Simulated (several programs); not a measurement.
**CuI (wurtzite) from semi-empirical methods to plane-wave DFT**

Wurtzite CuI, relaxed with r2SCAN in the unnamed code, was computed with several methods. Space group P6_3mc (No. 186), hexagonal; a = 4.246 Å, c = 7.001 Å in the conventional setting, 27.33 Å³ an atom. Cu has 4 I at 2.60–2.61 Å; I has 4 Cu at 2.60–2.61 Å. The cell comes from a prototype generator: it can be a known phase or a hypothetical one. Spin polarisation is off.

```cif
data_structure
_symmetry_space_group_name_H-M 'P6_3mc'
_symmetry_Int_Tables_number 186
_cell_length_a 4.2465
_cell_length_b 4.2465
_cell_length_c 7.0006
_cell_angle_alpha 90.000
_cell_angle_beta 90.000
_cell_angle_gamma 120.000
_cell_volume 109.32
loop_
_atom_site_label
_atom_site_type_symbol
_atom_site_symmetry_multiplicity
_atom_site_Wyckoff_symbol
_atom_site_fract_x
_atom_site_fract_y
_atom_site_fract_z
_atom_site_occupancy
Cu1 Cu 2 b 0.33333 0.66667 0.00154 1
I1 I 2 b 0.33333 0.66667 0.37346 1
```

Gaps and times are for a single point on this cell; volume and bulk modulus come from each method's own relaxation or energy curve at fixed shape, which is too stiff where a cell has free coordinates or axes. Times are rough, from shared hosts (Arm Neoverse V1), and each method has its own mesh and cell size. A dagger marks a closed or tiny gap in a crystal that DFT finds insulating: a failure of the method or a wrong SCF state. A double dagger marks a value from a curve with shape and coordinates held. A star marks a curve whose lowest point is an end point. PM6 (MOPAC), PM7 (MOPAC), GFN1-xTB (tblite), GFN2-xTB (tblite) treat a cluster of cells at its zone centre, which samples few k points: where these miss a band edge, the gap comes out too large for that reason alone. Gaps from k meshes are read at a limited set of points (mesh, symmetry points, PBE's band edges), so each method's own least gap may be somewhat smaller. xTB and the PM methods were fitted mostly to molecules, and can miss a solid's gap by electronvolts. Minimal bases can be far off for gaps. Times of the plane-wave ladder aren't listed, since it ran on unlike processors and cards. GLLB-SC's gap includes the derivative discontinuity. d marks a direct gap, i an indirect one (no mark: not told apart), a dash a value that wasn't computed or didn't pass its checks.

```csv
method,kind,gap (eV),own volume (Å³/atom),bulk modulus (GPa),atoms computed,processor time
PBEsol,semilocal,–,26.18,–,4,–
GFN1-xTB (tblite),tight binding,2.83,29.95*‡,53*‡,cluster,–
light PBE (260 eV and a coarse mesh),light plane-wave,1.42 d,–,–,4,4.7 s
GFN2-xTB (tblite),tight binding,5.82,27.74‡,44‡,cluster,–
PBE/single zeta (GPAW),small basis,0.00†,–,–,4,–
PM7 (MOPAC),semi-empirical,13.34,–,–,cluster,–
PBE/SZV (CP2K),small basis,0.92 d,–,–,4,–
PBE,semilocal,1.21 d,28.09,39‡,4,–
PBE/DZVP (CP2K),small basis,1.25 d,29.15‡,37‡,4,–
LDA,semilocal,1.03 d,25.18,–,4,–
GLLB-SC (GPAW),model potential,2.66,–,–,4,–
r2SCAN,semilocal,1.72 d,27.33,43‡,4,–
PM6 (MOPAC),semi-empirical,4.38,–,–,cluster,–
PBE+SOC,semilocal,1.05 d,–,–,4,–
HSE06,hybrid,2.71 d,–,–,4,–
PBE0,hybrid,3.37 d,–,–,4,–
DDH-PBE0,hybrid,2.58 d,–,–,4,–
```

Against HSE06 (2.71 eV) and with closed or daggered gaps left aside, the nearest gap at the points sampled is that of GLLB-SC (GPAW) (-0.05 eV) and the farthest that of PM7 (MOPAC) (+10.63 eV). HSE06 is only a yardstick of convenience, and nearness to it can be luck.

Volumes against r2SCAN's: PBEsol -4.2 %, PBE +2.8 %, LDA -7.9 %.

Only the rows marked +SOC include spin-orbit coupling.
